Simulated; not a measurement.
Computed with DFT PBE, scalar-relativistic, plane waves, PAW. All cells share a 420 eV cutoff and Γ-centred k meshes spaced about 0.3 Å⁻¹ or finer (0.25 for metals, 2π included). No spin polarisation.

This relaxed Cs3LuO3 cell comes from a structure search over trial cells.

```yaml
crystal:
  lattice:
    - [-2.35788, 3.82682, 5.53073]
    - [2.35788, -3.82682, 5.53073]
    - [2.35788, 3.82682, -5.53073]
  atoms:
    - { symbol: Cs, position: [0.26644, 0.76644, 0.50000] }
    - { symbol: Cs, position: [0.73356, 0.23356, 0.50000] }
    - { symbol: Cs, position: [0.50000, 0.50000, 0.00000] }
    - { symbol: Lu, position: [0.00000, 0.00000, 0.00000] }
    - { symbol: O, position: [0.27491, 0.00000, 0.27491] }
    - { symbol: O, position: [0.72509, 0.00000, 0.72509] }
    - { symbol: O, position: [0.00000, 0.50000, 0.50000] }
```

Wave vectors count in units of this cell's reciprocal vectors.

Problem. Is this structure dynamically stable?

Solution. No. The phonons at Γ go imaginary, to 193i cm⁻¹ at q = (0.00, 0.00, 0.00). (Phonon run: 8×8×8 k mesh, Gaussian smearing of 0.10 eV.) With atoms moved at random and symmetry off, it falls by 531 meV/atom into P1 (No. 1). Conventional cell: a = 3.871 Å, b = 7.050 Å, c = 7.833 Å, α = 115.3°, β = 91.3°, γ = 90.0°. Around Cs on its first site lie 2 O at 2.84–2.86 Å, 2 O at 3.19–3.32 Å and 1 Lu at 3.67 Å; Cs on its second site has 4 O at 2.95–2.98 Å and 2 Lu at 3.52–3.54 Å; Lu is surrounded by 2 O at 2.07 Å, 2 O at 2.20–2.21 Å, 3 Cs at 3.52–3.67 Å, 2 Lu at 3.87 Å and 4 Cs at 4.02–4.03 Å; O on its first site is surrounded by 1 Lu at 2.07 Å and 5 Cs at 2.86–3.06 Å; 3 more sites not described.

```cif
data_structure
_symmetry_space_group_name_H-M 'P1'
_symmetry_Int_Tables_number 1
_cell_length_a 3.8707
_cell_length_b 7.0501
_cell_length_c 7.8331
_cell_angle_alpha 115.308
_cell_angle_beta 91.346
_cell_angle_gamma 90.022
_cell_volume 193.18
loop_
_atom_site_label
_atom_site_type_symbol
_atom_site_symmetry_multiplicity
_atom_site_Wyckoff_symbol
_atom_site_fract_x
_atom_site_fract_y
_atom_site_fract_z
_atom_site_occupancy
Cs1 Cs 1 a 0.07098 0.72519 0.46329 1
Cs2 Cs 1 a 0.58418 0.19200 0.39763 1
Cs3 Cs 1 a 0.56444 0.49626 0.98473 1
Lu1 Lu 1 a 0.06698 0.99435 0.98051 1
O1 O 1 a 0.07658 0.30774 0.17059 1
O2 O 1 a 0.07633 0.86232 0.17138 1
O3 O 1 a 0.56051 0.92213 0.83187 1
```

Phonons of metals hang on the k mesh and the smearing.

Wall times, where recorded: PBE cell relaxation (2 runs, 7 atoms), 6 to 7.1 min each on 1 to 4 threads; PBE phonon run, 20 min on 3 threads. They ran on Arm Neoverse V1. Launch command of the longest: `dft run input.yaml --threads 3 --pin off --max-ram 7680MiB --backend cpu --events-out ev --progress --plain --runs-dir out`. Each time covers all that its run computed. The hosts were shared, so the times are rough. The program was a development build.
